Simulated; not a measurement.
## Zr5Cl: a bulk modulus from differences

The cell was found from a proposed guess, not taken from experiment.

These are results of an electronic-structure code, DFT PBE, scalar-relativistic, plane waves, PAW, not measurements. Cutoff 420 eV, Γ-centred 12×12×2 mesh (6-atom cell), Gaussian smearing of 0.10 eV, no spin polarisation.

```
Zr Cl
1.0
     3.25240    0.00000    0.00000
    -1.62620    2.81666    0.00000
     0.00000    0.00000   14.34849
Zr Cl
5 1
Direct
  0.33333 0.66667 0.14242
  0.00000 0.00000 0.32056
  0.33333 0.66667 0.85758
  0.00000 0.00000 0.67944
  0.33333 0.66667 0.50000
  0.00000 0.00000 0.00000
```

The cell was set to several volumes, with shape and atoms relaxed at each where symmetry leaves them free. Pressure is positive in compression, and energies count from the lowest row. No row has a gap on its mesh.

```
row  V (Å³/atom)  P (GPa)  ΔE (meV/atom)
  1       19.279    15.14          111.4
  2       19.936    10.48           59.2
  3       20.593        ?              ?
  4       21.250     2.98            5.8
  5       21.908     0.00            0.0
  6       22.565    -2.55            5.6
  7       23.222    -4.71           20.8
  8       24.098    -7.08           53.7
```

**Question.** Find B = −V·ΔP/ΔV from rows 4 and 6 and from rows 1 and 2, and from the two its slope B′ and its value B0 at zero pressure.

**Answer.** Rows 4 and 6 give −(21.250 + 22.565)/2 × (-2.55 − (2.98))/(22.565 − 21.250) = 92.1 GPa at a mean pressure of 0.22 GPa. Rows 1 and 2 give −(19.279 + 19.936)/2 × (10.48 − (15.14))/(19.936 − 19.279) = 139.1 GPa at a mean pressure of 12.81 GPa. So B′ = (139.1 − 92.1)/(12.81 − (0.22)) = 3.73 and B0 = 92.1 − 3.73 × (0.22) = 91.3 GPa. A third-order Birch–Murnaghan fit to all the energies gives B0 = 91.7 GPa and B′ = 4.1.

**Question.** Estimate the pressure and energy of row 3.

**Answer.** From row 5, V0 = 21.908 × (1 + (0.00)/91.3) = 21.908 Å³/atom. Murnaghan's form P = (B0/B′)·[(V0/V)^B′ − 1] gives (91.3/3.73) × [(21.908/20.593)^3.73 − 1] = 6.36 GPa; the computed pressure is 6.46 GPa, so the estimate is off by -0.10 GPa. The work of compression from row 4, with the mean of the two pressures, gives ΔE = 5.8 + (6.36 + 2.98)/2 × (21.250 − 20.593)/160.2 × 1000 = 25.0 meV/atom (1 eV/Å³ = 160.2 GPa); the computed value is 24.8 meV/atom.

All volumes keep the k mesh of the relaxed cell. A later test with randomly moved atoms came back to the same energy, though modes that don't fit the test's cell weren't probed.

Wall time of the runs with 6 atoms in the input, where recorded: PBE cell relaxation (2 runs), 30 s to 2 min each; PBE fixed-volume relaxation (7 runs), 1.8 to 2.3 min each. They ran on one thread of Intel Xeon at 2.5 GHz (Skylake/Cascade Lake). Launch command: `dft run input.yaml --threads 1 --pin off --max-ram 2560MiB --backend cpu --events-out ev --progress --plain --runs-dir out`. The times give a sense of scale, and aren't a controlled comparison. The hosts were shared, and the program was a development build.
